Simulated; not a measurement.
# Zr3TiSi8: rattling a relaxed structure

It was reached by relaxing an invented guess, and it needn't be the stable form of this composition.

Level of theory: DFT PBE, scalar-relativistic, plane waves, PAW. Settings: cutoff 420 eV, Γ-centred mesh 6×6×8 on the computed 12-atom cell, Gaussian smearing of 0.10 eV; no spin polarisation.

The cell below (12 atoms, space group C222 (No. 21)) is relaxed within its symmetry.

```yaml
crystal:
  lattice:
    - [4.30156, -4.44626, 0.00000]
    - [4.30156, 4.44626, 0.00000]
    - [0.00000, 0.00000, 5.03941]
  atoms:
    - { symbol: Zr, position: [0.50000, 0.50000, 0.00000] }
    - { symbol: Zr, position: [0.00000, 0.50000, 0.24848] }
    - { symbol: Zr, position: [0.50000, 0.00000, 0.75152] }
    - { symbol: Ti, position: [0.00000, 0.00000, 0.50000] }
    - { symbol: Si, position: [0.84714, 0.84714, 0.00000] }
    - { symbol: Si, position: [0.33897, 0.33897, 0.50000] }
    - { symbol: Si, position: [0.15286, 0.15286, 0.00000] }
    - { symbol: Si, position: [0.66103, 0.66103, 0.50000] }
    - { symbol: Si, position: [0.66447, 0.15236, 0.25510] }
    - { symbol: Si, position: [0.15236, 0.66447, 0.74490] }
    - { symbol: Si, position: [0.33553, 0.84764, 0.25510] }
    - { symbol: Si, position: [0.84764, 0.33553, 0.74490] }
```

For the test it was strained at random (σ = 1.5 % a component), the atoms were moved at random (σ = 0.05 Å), and all was relaxed again on a coarse 4×4×4 mesh (in the run’s order of axes) with 0.20 eV smearing, with no symmetry imposed.

Question: Is the structure stable against such a distortion?

Answer: It returns, within 1 meV/atom of the unmoved cell on that mesh and with the same symmetry when read at 0.1 Å. So it is stable against the distortions that fit this cell and that this random move excites. Modes that don't fit the cell aren't tested.

Wall times with 12 atoms in the input, where recorded: PBE single point, 10 s; PBE cell relaxation (2 runs), 1.9 to 3.6 min each. They ran on 4 threads of AMD EPYC (Zen 3). Launch command: `dft run input.yaml --threads 4 --pin off --max-ram 8192MiB --backend cpu --events-out ev --progress --plain --runs-dir out`. This isn't a like-for-like benchmark. The hosts were shared, so the times are rough. The program was a development build.
